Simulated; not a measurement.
Polymorphs of Nb3GeP3S

All numbers below come from an electronic-structure code, DFT PBE, scalar-relativistic, plane waves, PAW. Settings: cutoff 420 eV, Γ-centred meshes spaced at most about 0.3 Å⁻¹, and about 0.25 Å⁻¹ or finer for metals (2π included), Gaussian smearing. No spin polarisation.

Formation energies are uncorrected and refer to the elements' standard structures at the same level. The references include black phosphorus.

These are static total energies at zero pressure. Larger cells and other orderings weren't all tried, so the list isn't exhaustive. The k mesh leaves some 4 meV/atom of noise in the energy of each metallic cell. The reference forms of P and S are held partly by dispersion forces, which this level lacks.

Invented guesses were relaxed alike, and ends that match in structure were merged. ΔE counts from the first row. Coordination counts P or S atoms around Ge and Nb (for each partner element, those within 1.25 times its shortest distance or 1.15 times the sum of covalent radii, where it is the nearest in units of that sum or under 1.3; a plus sign parts groups by distance over the sum of covalent radii; a slash parts the counts of unlike sites).

```
#                                        reached from  type and space group  atoms  Å³/atom      coordination  ΔE (meV/atom)  gap on mesh (eV)
1  a relaxed cell, shaken at random and relaxed again         P4mm (No. 99)      8     17.3  Nb 1+4/5/6, Ge 6              0              0.00
2                              Li3CuOF3 type (P4/mmm)      P4/mmm (No. 123)      8     17.0    Nb 5+1/6, Ge 6             24              0.00
3  a relaxed cell, shaken at random and relaxed again            Cm (No. 8)      8     15.9        Nb 6, Ge 6            100              0.00
4                                         random cell         P4mm (No. 99)      8     16.0        Nb 6, Ge 6            103              0.00
5                                Nb3SiSnMo3 type (R3)          R3 (No. 146)      8     15.6        Nb 7, Ge 6            112              0.00
```

The lowest: Space group P4mm (No. 99), tetragonal, a = 3.541 Å, c = 11.056 Å. Nb on its first site is surrounded by 1 P at 2.30 Å and 4 P at 2.62 Å; around Nb on its second site lie 5 P at 2.51–2.57 Å; around Ge lie 1 P at 2.49 Å, 4 S at 2.55 Å and 1 P at 2.70 Å; around P on its first site lie 1 Ge at 2.49 Å and 4 Nb at 2.62 Å; around S lie 4 Ge at 2.55 Å and 1 Nb at 2.60 Å; 3 more sites not described. Its energy over the elements is −0.54 eV/atom. It lies below the elements, which doesn't yet make it stable against other compounds or structures. An observed structure of this formula, if there is one, may be missing.

Space group P4mm (No. 99). a = 3.541 Å, b = 3.541 Å, c = 11.056 Å, α = 90.00°, β = 90.00°, γ = 90.00°
```json
{"atom": "Nb", "site": "1b", "symmetry": "4mm", "x": "0.5000", "y": "0.5000", "z": "0.2964"}
{"atom": "Nb", "site": "1a", "symmetry": "4mm", "x": "0.0000", "y": "0.0000", "z": "0.5257"}
{"atom": "Nb", "site": "1b", "symmetry": "4mm", "x": "0.5000", "y": "0.5000", "z": "0.7251"}
{"atom": "Ge", "site": "1a", "symmetry": "4mm", "x": "0.0000", "y": "0.0000", "z": "0.0022"}
{"atom": "P", "site": "1a", "symmetry": "4mm", "x": "0.0000", "y": "0.0000", "z": "0.2276"}
{"atom": "P", "site": "1b", "symmetry": "4mm", "x": "0.5000", "y": "0.5000", "z": "0.5048"}
{"atom": "P", "site": "1a", "symmetry": "4mm", "x": "0.0000", "y": "0.0000", "z": "0.7579"}
{"atom": "S", "site": "1b", "symmetry": "4mm", "x": "0.5000", "y": "0.5000", "z": "0.9603"}
```

The second: Space group P4/mmm (No. 123), tetragonal, a = 3.596 Å, c = 10.526 Å. Nb on a site of symmetry 4mm has 1 P at 2.33 Å, 4 P at 2.57 Å and 1 S at 2.94 Å; Ge is surrounded by 2 P at 2.53 Å and 4 S at 2.54 Å; P on a site of symmetry 4mm is surrounded by 1 Ge at 2.53 Å, 4 Nb at 2.57 Å and 1 Nb at 2.73 Å; S has 4 Ge at 2.54 Å and 2 Nb at 2.94 Å; 2 more sites not described. Counting P or S atoms around Ge and Nb, the first has Nb 1+4/5/6, Ge 6 and the second has Nb 5+1/6, Ge 6. Cells relaxed within their symmetry can be saddle points. Some types were kept out of the candidates beforehand, so the set may lack a known form.
